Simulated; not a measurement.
# Random alloy of the diamond Si-Ge line, x = 0.25 (64 atoms) under strain

How stiff is random alloy of the diamond Si-Ge line, x = 0.25 (64 atoms), and how do its levels respond to strain?

Program: an electronic-structure code. Level of theory: Kohn-Sham DFT, PBE, PAW (set soft_2), plane waves. Results are calculated unless marked as measured.

### Step 1. The starting structure

The cell holds 64 atoms: 48 Si and 16 Ge. Cell: a = 11.084 Å, b = 11.084 Å, c = 11.084 Å, α = 90.0°, β = 90.0°, γ = 90.0°. It derives from Si (diamond Si-Ge) and Ge, repeated 2×2×2. Diamond Si-Ge: 64 atoms, 16 of 64 Si sites given to Ge at random, cell and internal coordinates interpolated linearly between the end members (Vegard's rule); not relaxed, displaced by a Gaussian of 0.02 Å. Lattice constants are starting values near those of PBE.

Limits known from the start: The Brillouin zone is sampled at Γ only.

### Step 2. Single point at the start

A single point comes first, to see the forces before anything moves.

input.yaml

```yaml
crystal:
  lattice:
    - [11.0835, 0.0, 0.0]
    - [0.0, 11.0835, 0.0]
    - [0.0, 0.0, 11.0835]
  atoms:
    - { symbol: Si, position: [0.00293, 0.9989, 0.99905] }
    - { symbol: Si, position: [0.12306, 0.12656, 0.12085] }
    - { symbol: Si, position: [0.00315, 0.24863, 0.25058] }
    - { symbol: Si, position: [0.12455, 0.37764, 0.37128] }
    - { symbol: Ge, position: [0.24942, 0.99931, 0.25205] }
    - { symbol: Si, position: [0.37302, 0.12469, 0.37342] }
    - { symbol: Si, position: [0.25008, 0.25105, 0.99801] }
    - { symbol: Si, position: [0.37707, 0.37663, 0.12591] }
    - { symbol: Ge, position: [0.00163, 0.99877, 0.49978] }
    - { symbol: Ge, position: [0.12331, 0.12452, 0.62596] }
    - { symbol: Si, position: [0.99875, 0.24928, 0.74876] }
    - { symbol: Si, position: [0.12347, 0.37379, 0.87498] }
    - { symbol: Ge, position: [0.24798, 0.00042, 0.753] }
    - { symbol: Si, position: [0.37634, 0.12465, 0.8734] }
    - { symbol: Si, position: [0.24865, 0.25305, 0.50009] }
    - { symbol: Ge, position: [0.37385, 0.37534, 0.62879] }
    - { symbol: Si, position: [0.00022, 0.50111, 0.00054] }
    - { symbol: Si, position: [0.12436, 0.62294, 0.12437] }
    - { symbol: Si, position: [0.99962, 0.75106, 0.25151] }
    - { symbol: Si, position: [0.12668, 0.87552, 0.3766] }
    - { symbol: Ge, position: [0.24864, 0.50226, 0.25093] }
    - { symbol: Si, position: [0.37446, 0.62588, 0.37486] }
    - { symbol: Si, position: [0.25204, 0.75274, 0.00394] }
    - { symbol: Si, position: [0.37248, 0.87239, 0.12409] }
    - { symbol: Si, position: [0.00029, 0.50158, 0.50057] }
    - { symbol: Si, position: [0.12135, 0.62445, 0.62649] }
    - { symbol: Si, position: [0.00042, 0.75138, 0.7496] }
    - { symbol: Ge, position: [0.12464, 0.87534, 0.87574] }
    - { symbol: Si, position: [0.25036, 0.50021, 0.74879] }
    - { symbol: Si, position: [0.37568, 0.62522, 0.87704] }
    - { symbol: Ge, position: [0.25216, 0.75033, 0.49932] }
    - { symbol: Si, position: [0.37385, 0.87576, 0.62514] }
    - { symbol: Si, position: [0.49938, 8.0e-05, 0.99888] }
    - { symbol: Ge, position: [0.62626, 0.12419, 0.12721] }
    - { symbol: Si, position: [0.50073, 0.25107, 0.24802] }
    - { symbol: Si, position: [0.62531, 0.37634, 0.37328] }
    - { symbol: Si, position: [0.74952, 6.0e-05, 0.24752] }
    - { symbol: Ge, position: [0.87557, 0.12653, 0.37345] }
    - { symbol: Ge, position: [0.75063, 0.24763, 0.99993] }
    - { symbol: Si, position: [0.87208, 0.37702, 0.12574] }
    - { symbol: Si, position: [0.49996, 0.9986, 0.5023] }
    - { symbol: Si, position: [0.62855, 0.12165, 0.62723] }
    - { symbol: Si, position: [0.50294, 0.25061, 0.74784] }
    - { symbol: Ge, position: [0.62656, 0.37467, 0.87391] }
    - { symbol: Si, position: [0.74778, 0.00099, 0.75143] }
    - { symbol: Si, position: [0.87387, 0.12594, 0.87294] }
    - { symbol: Si, position: [0.75145, 0.25008, 0.49966] }
    - { symbol: Ge, position: [0.87482, 0.37657, 0.62635] }
    - { symbol: Ge, position: [0.50096, 0.50025, 0.00014] }
    - { symbol: Si, position: [0.62612, 0.62542, 0.12623] }
    - { symbol: Si, position: [0.49944, 0.74561, 0.25187] }
    - { symbol: Si, position: [0.62895, 0.8758, 0.37482] }
    - { symbol: Si, position: [0.74975, 0.49979, 0.25003] }
    - { symbol: Si, position: [0.87298, 0.62407, 0.3732] }
    - { symbol: Si, position: [0.75045, 0.74946, 0.00089] }
    - { symbol: Ge, position: [0.87468, 0.87678, 0.12539] }
    - { symbol: Si, position: [0.50395, 0.49658, 0.49883] }
    - { symbol: Si, position: [0.62663, 0.62956, 0.62455] }
    - { symbol: Si, position: [0.50008, 0.74959, 0.7524] }
    - { symbol: Si, position: [0.62448, 0.87623, 0.87442] }
    - { symbol: Si, position: [0.7477, 0.50057, 0.75091] }
    - { symbol: Ge, position: [0.87733, 0.6248, 0.87389] }
    - { symbol: Si, position: [0.75102, 0.75043, 0.50051] }
    - { symbol: Si, position: [0.87487, 0.87709, 0.62567] }
kpoints:
  mp_grid: { grid: [1, 1, 1] }
hamiltonian:
  xc: pbe
scf:
  occupations: { method: fermi_dirac, width: 0.025 }
output:
  forces: true
```

Started as:

```bash
$ dft run input.yaml --threads 4 --pin off --max-ram 8192MiB --backend cpu --events-out ev --progress --plain --runs-dir out
```

Numbers of over 12 decimals in the logs are rounded to 6 here.

The program printed:

```text
Engine: dft, aarch64-unknown-linux-gnu
Pseudopotentials: kind: paw
Pseudopotential: Si, paw, valence charge 4, recommended cutoff 420 eV (normal), Si.paw
Pseudopotential: Ge, paw, valence charge 14, recommended cutoff 420 eV (normal), Ge.paw
[... 5 lines on functional and potentials left out ...]
Crystal: 64 atoms, lattice volume = 1361.541 Å³
Basis set: ecut = 420 eV, 26745 PW (Γ), exchange–correlation on 150×150×150 points (8 copies of the dense FFT grid, shifted against one another)
Bands: 272, of which v1, the nominal top of the filled ones, is band 208 counted from 1 (207 counted from 0)
Symmetry: 1 space group operations
Space group: P1 (ITA 1), of the structure as read, at distance tolerance 1.1e-4 Å
k-points: 1
[... 5 lines on functional and potentials left out ...]
Initial density: superposition of atomic densities (neutral atoms: chi_scale 0, normalization atom), corrected by the library's trained network
Initial wavefunctions: pseudopotential atomic-orbital guess
Functional: x = pbe(κ = 0.804, μ = 0.219515), c = pbe(β = 0.066725)
SCF iter   1: F=—  HF=-99229.906169 eV  |F-HF|=—  |Δ(HF+E_count)|=         —  Δρ=1.84e-3  dr2=6.95e-2  ethr=1.77e-3  ⟨swp⟩=7.0  Hψ=1204  notcnv=0  defer=19
preconditioner: auto → Resta (q_TF=auto, 2.239 Å⁻¹)  ε∞=5.1  [insulator: Δε(μ)=0.659 eV  Ē_g=7.910 eV  σ=0.025 eV  W_gap=1.00  n_scr=250 (ndim 8)  ℏωp=16.1 eV  f_vac=0.000  D(μ)=0.00/eV (n_scr^D=0)  ε∞_Penn≈5.1]
SCF iter   2: F=—  HF=-99229.890465 eV  |F-HF|=—  |Δ(HF+E_count)|=   1.57e-2  Δρ=1.13e-3  dr2=2.67e-2  ethr=1.67e-5  ⟨swp⟩=2.0  Hψ=527  notcnv=0  defer=48
SCF iter   3: F=—  HF=-99229.890901 eV  |F-HF|=—  |Δ(HF+E_count)|=   4.36e-4  Δρ=6.55e-4  dr2=5.43e-3  ethr=6.43e-6  ⟨swp⟩=2.0  Hψ=441  notcnv=0  defer=17
automatic band count: iteration 3 solves 241 bands in place of 272: the levels show a gap, and the empty bands left out lie too high to hold charge; the band table lists the bands solved (type scf.n_extra_bands for more)
SCF iter   4: F=—  HF=-99229.886315 eV  |F-HF|=—  |Δ(HF+E_count)|=   4.59e-3  Δρ=2.04e-4  dr2=4.99e-4  ethr=1.31e-6  ⟨swp⟩=2.0  Hψ=432  notcnv=0  defer=17
SCF iter   5: F=—  HF=-99229.886580 eV  |F-HF|=—  |Δ(HF+E_count)|=   2.64e-4  Δρ=5.72e-5  dr2=4.95e-5  ethr=1.20e-7  ⟨swp⟩=2.0  Hψ=432  notcnv=0  defer=17
SCF iter   6: F=—  HF=-99229.885989 eV  |F-HF|=—  |Δ(HF+E_count)|=   5.91e-4  Δρ=1.26e-5  dr2=1.91e-6  ethr=1.19e-8  ⟨swp⟩=2.0  Hψ=432  notcnv=0  defer=17
SCF iter   7: F=—  HF=-99229.885992 eV  |F-HF|=—  |Δ(HF+E_count)|=   3.41e-6  Δρ=3.44e-6  dr2=1.94e-7  ethr=4.59e-10  ⟨swp⟩=2.0  Hψ=432  notcnv=0  defer=17
SCF iter   8: F=-99229.885992 eV  HF=-99229.885992 eV  |F-HF|=1.46e-8  |Δ(HF+E_count)|=   5.13e-8  Δρ=1.39e-6  dr2=2.02e-8  ethr=2.40e-11  ⟨swp⟩=4.0  Hψ=782  notcnv=0
SCF 1 converged in 8 iterations: F = -99229.885992 eV  dr2 = 2.02e-8
  greatest PAW one-centre occupation: 0.998 electrons in one spin orbital (limit 2), on the Ge atom at site 12 (counted from 0), in its partial waves of l = 2
SCF converged after 8 iterations
Free energy (F): -99229.885992 eV
Harris-Foulkes:  -99229.885992 eV  (|F-HF|=1.46e-8)
Internal energy: -99229.885987 eV  (E = F + TS)
E sigma→0 (E₀):  -99229.885990 eV
Entropy (-TS):   -0.000005 eV (-0.000 meV/atom)
Fermi energy:    6.968938 eV
--- Per-component energies (eV) ---
  E_band       = -2436.256925
  E_kinetic    = 3715.518307
  E_local      = -51613.931683  (includes V_loc(G=0)·N_el)
  E_nonlocal   = 7943.120875
  E_hartree    = 22969.389357
  E_xc         = -3847.411300
  E_vxc        = -3264.605387  (∫ρ·V_xc dr)
  E_paw        = -56946.432877  (= ΣΔE_a)
  E_vpaw       = -5155.155927  (= ΣTr[D̂ρ^β])
  E_aug_tail   = 0.004453  (compensation charges beyond the density's cutoff)
  E_ewald      = -21450.143119
  E_smearing   = -0.000005  (= −TS)
  E_closure    = -0.000000  (closes the sum)
  Σ components = -99229.885992   (vs F -99229.885992, Δ=0.00e0)
--- Forces (eV/Å), atoms counted from 1 ---
  atom   1  Si    -0.67289700     0.73950677    -0.06340889
  atom   2  Si     0.28189604     0.02501842     0.17987450
  atom   3  Si    -0.23777342     0.62463814    -0.62754977
  atom   4  Si    -0.21510286    -0.42511656     0.81372839
  atom   5  Ge    -0.19735290     0.14436475    -0.62695071
  atom   6  Si     0.61194993     0.51406575     0.62618214
  atom   7  Si     0.24377199    -0.00906898     0.15052235
  atom   8  Si    -0.39828127    -0.50855312    -0.11633001
  atom   9  Ge    -0.31334138    -0.30330280    -0.07621419
  atom  10  Ge     0.26144369     0.67501789    -0.16083254
  atom  11  Si    -0.01575800     0.14646993     0.58713896
  atom  12  Si     0.09722764     0.17600524    -0.12221266
  atom  13  Ge     0.77138983     0.05631357    -0.39607330
  atom  14  Si     0.26011466     0.47732552     0.29634208
[...]
atom  63  Si     0.19294316     0.14404480    -0.11880742
  atom  64  Si    -0.24408041    -0.36864978     0.23706261
  max |Σ_I F_I| component: 2.12e-6 eV/Å
```

Elapsed: 7.1 s, on 4 threads of Arm Neoverse V2, shared host; peak memory 1.3 GiB; 27 s of CPU time.

Reading the cycles: dr2 is the Hartree energy of the density residual (eV), the measure of convergence; HF is the Harris–Foulkes estimate of the energy, which meets the free energy F at convergence.

The r.m.s. force at the start is 0.36 eV/Å.

### Step 3. Cell and atoms relaxed

The cell is relaxed with the atoms, since the starting lattice needn't suit this functional.

input.yaml

```yaml
crystal:
  lattice:
    - [11.0835, 0.0, 0.0]
    - [0.0, 11.0835, 0.0]
    - [0.0, 0.0, 11.0835]
  atoms:
    [... the 64 atom lines of step 2 ...]
kpoints:
  mp_grid: { grid: [1, 1, 1] }
hamiltonian:
  xc: pbe
scf:
  occupations: { method: fermi_dirac, width: 0.025 }
output:
  forces: true
relax:
  f_tol: 0.05
  max_steps: 150
  cell: {}
```

The program printed:

```text
[...]
Crystal: 64 atoms, lattice volume = 1361.541 Å³
Basis set: ecut = 420 eV, 26745 PW (Γ), exchange–correlation on 150×150×150 points (8 copies of the dense FFT grid, shifted against one another)
Bands: 272, of which v1, the nominal top of the filled ones, is band 208 counted from 1 (207 counted from 0)
Symmetry: 1 space group operations
[...]
k-points: 1
[...]
SCF iter   1: F=—  HF=-99229.906169 eV  |F-HF|=—  |Δ(HF+E_count)|=         —  Δρ=1.84e-3  dr2=6.95e-2  ethr=1.77e-3  ⟨swp⟩=7.0  Hψ=1204  notcnv=0  defer=19
[...]
SCF iter   7: F=—  HF=-99229.885992 eV  |F-HF|=—  |Δ(HF+E_count)|=   3.62e-6  Δρ=3.58e-6  dr2=2.06e-7  ethr=4.12e-10  ⟨swp⟩=2.0  Hψ=432  notcnv=0  defer=48
SCF iter   8: F=-99229.885992 eV  HF=-99229.885992 eV  |F-HF|=8.27e-9  |Δ(HF+E_count)|=   3.49e-9  Δρ=1.40e-6  dr2=1.93e-8  ethr=2.40e-11  ⟨swp⟩=4.0  Hψ=886  notcnv=0
SCF 1 converged in 8 iterations: F = -99229.885992 eV  dr2 = 1.93e-8
[...]
relax step   1: F+E_penalty+E_count = -99229.88599227 eV  Δ(F+E_penalty+E_count) = +0.000e0 eV  max|allowed force component| = 9.026e-1 eV/Å  Δτ_max = 0.0000 Å  P = +0.307 GPa  Ω = 1361.541 Å³  (8 SCF iters, dr2 threshold 1.00e-7 eV, accepted)
[...]
relax step   2: F+E_penalty+E_count = -99230.69989859 eV  Δ(F+E_penalty+E_count) = -8.139e-1 eV  max|allowed force component| = 2.108e-1 eV/Å  Δτ_max = 0.0814 Å  P = +0.069 GPa  Ω = 1363.450 Å³  energy of the carried Pulay correction = -2.464e-4 eV  (6 SCF iters, dr2 threshold 6.40e-6 eV, accepted)
[...]
relax step   3: F+E_penalty+E_count = -99230.74402493 eV  Δ(F+E_penalty+E_count) = -4.413e-2 eV  max|allowed force component| = 1.056e-2 eV/Å  Δτ_max = 0.0228 Å  P = -0.009 GPa  Ω = 1364.842 Å³  energy of the carried Pulay correction = -4.259e-4 eV  (5 SCF iters, dr2 threshold 2.78e-6 eV, accepted)
[...]
relax step   4: F+E_penalty+E_count = -99230.74402136 eV  Δ(F+E_penalty+E_count) = +3.576e-6 eV  max|allowed force component| = 1.063e-2 eV/Å  Δτ_max = 0.0000 Å  P = -0.009 GPa  Ω = 1364.842 Å³  stress off target by 2.00e-2 GPa  SCF on the basis re-selected at this cell (its energy is not comparable with the rows above)  (6 SCF iters)
basis re-selected at this cell: Δ(F+E_penalty+E_count) = +3.576e-6 eV, ΔP = +0.001 GPa vs the last step (what re-selecting the basis moved, of the pressure what is left beyond the Pulay correction that the steps carried, after the strain that the cell walked since its last selection, [...]
SCF converged after 6 iterations
Free energy (F): -99230.744021 eV
[...]
Internal energy: -99230.744015 eV  (E = F + TS)
E sigma→0 (E₀):  -99230.744018 eV
Entropy (-TS):   -0.000007 eV (-0.000 meV/atom)
Fermi energy:    6.911939 eV
[...]
Σ components = -99230.744021   (vs F -99230.744021, Δ=0.00e0)
--- Forces (eV/Å), atoms counted from 1 ---
  atom   1  Si    -0.00601909     0.00929383    -0.00076972
  atom   2  Si     0.00029321    -0.00257202     0.00025805
  atom   3  Si    -0.00124067    -0.00395416    -0.00402933
  atom   4  Si    -0.00285104     0.00318594     0.00114983
[...]
atom  64  Si    -0.00164179     0.00276226     0.00329685
  max |Σ_I F_I| component: 2.46e-6 eV/Å
--- Stress (GPa, compression-positive) ---
       -0.019455      -0.002779       0.002144
       -0.002779      -0.001609      -0.004805
        0.002144      -0.004805      -0.004598
  P = ⅓ Tr σ = -0.0086 GPa (-0.086 kbar)
--- Relaxed structure (3 steps of the walk, 3 accepted, 1 SCFs on fresh bases) ---
  F+E_penalty+E_count = -99230.74402136 eV   max|allowed force component| = 1.063e-2 eV/Å   (the final SCF, on the basis selected at the relaxed cell)
  cell:  # Å, volume = 1364.8422 Å³
    - [11.094314, 0.000759482, -0.000343812]
    - [0.000759482, 11.091226, 0.00127628]
    - [-0.000343812, 0.00127628, 11.091811]
  atoms:
    - { symbol: Si, position: [-2.436290508282962e-5, 1.003208, 1.000216] }
    - { symbol: Si, position: [0.123831, 0.128552, 0.122657] }
    - { symbol: Si, position: [0.00154381, 0.253058, 0.248612] }
    - { symbol: Si, position: [0.123863, 0.374574, 0.375687] }
[...]
- { symbol: Si, position: [0.871798, 0.872089, 0.626640] }
```

It took 28 s on 4 threads; peak memory 1.4 GiB.

The relaxation converged after 3 steps, with a largest force component of 0.011 eV/Å.

### Step 4. Single point at the relaxed geometry

The electronic structure is read at the final geometry, in a run of its own.

input.yaml

```yaml
crystal:
  lattice:
    - [11.09431, 0.00076, -0.00034]
    - [0.00076, 11.09123, 0.00128]
    - [-0.00034, 0.00128, 11.09181]
  atoms:
    - { symbol: Si, position: [0.99998, 0.00321, 0.00022] }
    - { symbol: Si, position: [0.12383, 0.12855, 0.12266] }
    - { symbol: Si, position: [0.00154, 0.25306, 0.24861] }
    - { symbol: Si, position: [0.12386, 0.37457, 0.37569] }
    - { symbol: Ge, position: [0.25035, 0.00037, 0.24866] }
    - { symbol: Si, position: [0.37653, 0.12657, 0.37704] }
    [... 52 atom lines left out ...]
    - { symbol: Si, position: [0.50089, 0.75002, 0.7494] }
    - { symbol: Si, position: [0.62416, 0.87492, 0.87439] }
    - { symbol: Si, position: [0.74791, 0.50313, 0.74658] }
    - { symbol: Ge, position: [0.87388, 0.62481, 0.87533] }
    - { symbol: Si, position: [0.74962, 0.74957, 0.49986] }
    - { symbol: Si, position: [0.8718, 0.87209, 0.62664] }
kpoints:
  mp_grid: { grid: [1, 1, 1] }
hamiltonian:
  xc: pbe
scf:
  occupations: { method: fermi_dirac, width: 0.025 }
output:
  forces: true
  stress: true
  populations: intrinsic
  dos:
    method: { smearing: { sigma: 0.08 } }
    de: 0.1
    projected: { site_lists: { Ge: [Ge], Si: [Si] } }
  eigenvalues: true
  write_density: true
  write_potential: true
  volumetric_format: npy
  elf: true
```

The program printed:

```text
[...]
Crystal: 64 atoms, lattice volume = 1364.842 Å³
Basis set: ecut = 420 eV, 26745 PW (Γ), exchange–correlation on 150×150×150 points (8 copies of the dense FFT grid, shifted against one another)
Bands: 272, of which v1, the nominal top of the filled ones, is band 208 counted from 1 (207 counted from 0)
Symmetry: 1 space group operations
[...]
k-points: 1
[...]
SCF iter   1: F=—  HF=-99230.763098 eV  |F-HF|=—  |Δ(HF+E_count)|=         —  Δρ=1.84e-3  dr2=7.23e-2  ethr=1.77e-3  ⟨swp⟩=7.0  Hψ=1183  notcnv=0  defer=18
[...]
SCF iter   8: F=-99230.744020 eV  HF=-99230.744020 eV  |F-HF|=2.47e-9  |Δ(HF+E_count)|=   1.15e-8  Δρ=1.20e-6  dr2=1.61e-8  ethr=2.40e-11  ⟨swp⟩=21.0  Hψ=2564  notcnv=0
SCF 1 converged in 8 iterations: F = -99230.744020 eV  dr2 = 1.61e-8
[...]
SCF converged after 8 iterations
Free energy (F): -99230.744020 eV
[...]
Internal energy: -99230.744013 eV  (E = F + TS)
E sigma→0 (E₀):  -99230.744017 eV
Entropy (-TS):   -0.000007 eV (-0.000 meV/atom)
Fermi energy:    6.911940 eV
[...]
--- Forces (eV/Å), atoms counted from 1 ---
  atom   1  Si    -0.00653309     0.00893538    -0.00133407
  atom   2  Si     0.00073107    -0.00198171     0.00014855
  atom   3  Si    -0.00105810    -0.00412063    -0.00386918
  atom   4  Si    -0.00246705     0.00357656     0.00042439
  atom   5  Ge     0.00027955     0.00897164    -0.00682068
  atom   6  Si     0.00191629    -0.00326697    -0.00145064
  atom   7  Si    -0.00508289    -0.00032720    -0.00229643
  atom   8  Si     0.00212461    -0.00845909     0.00066858
  atom   9  Ge    -0.00226284     0.00271795    -0.00602538
  atom  10  Ge     0.00210174     0.00081624     0.00156995
  atom  11  Si    -0.00104846    -0.00433281     0.00563588
  atom  12  Si     0.00156001     0.00090337     0.00292177
  atom  13  Ge    -0.00164969    -0.00648934    -0.00078380
  atom  14  Si    -0.00509209    -0.00000853     0.00415631
[...]
atom  63  Si     0.00582527    -0.00215685     0.00011522
  atom  64  Si    -0.00169621     0.00284116     0.00324567
  max |Σ_I F_I| component: 1.97e-6 eV/Å
--- Stress (GPa, compression-positive) ---
       -0.019385      -0.002418       0.002195
       -0.002418      -0.001606      -0.005037
        0.002195      -0.005037      -0.004575
  P = ⅓ Tr σ = -0.0085 GPa (-0.085 kbar)
--- Band table (eV) ---
[...]
--- intrinsic populations: 64 sites ---
  site symbol       q [e]
     0     Si      3.9591
     1     Si      3.9788
     2     Si      3.9755
[...]
63     Si      3.9824
  spilling = -0.000000 (of n_electrons = 416.000000)
```

Run time: 13 s. Hardware: 4 threads; peak memory 1.4 GiB.

The run gave:

```
free energy                                      : -99230.7440 eV
free energy per atom                             : -1550.4804 eV/atom
SCF cycles                                       : 8
pressure                                         : -0.008522 GPa
r.m.s. force component                           : 0.00406 eV/Å
longest force                                    : 0.01177 eV/Å
Fermi energy                                     : 6.912 eV
gap (highest filled to lowest empty level) : 0.6467 eV
```

(Part 1 of 3 ends here.)

[Logs are printed without paths, hosts, clocks, repeated set-up lines and the standing remarks that a program may print on its own settings, such as how far it seeks lower states.]

[Hosts, paths, dates, database ids (printed as entryN), source tags and the programs' standing remarks are cut or masked in the printed files.]
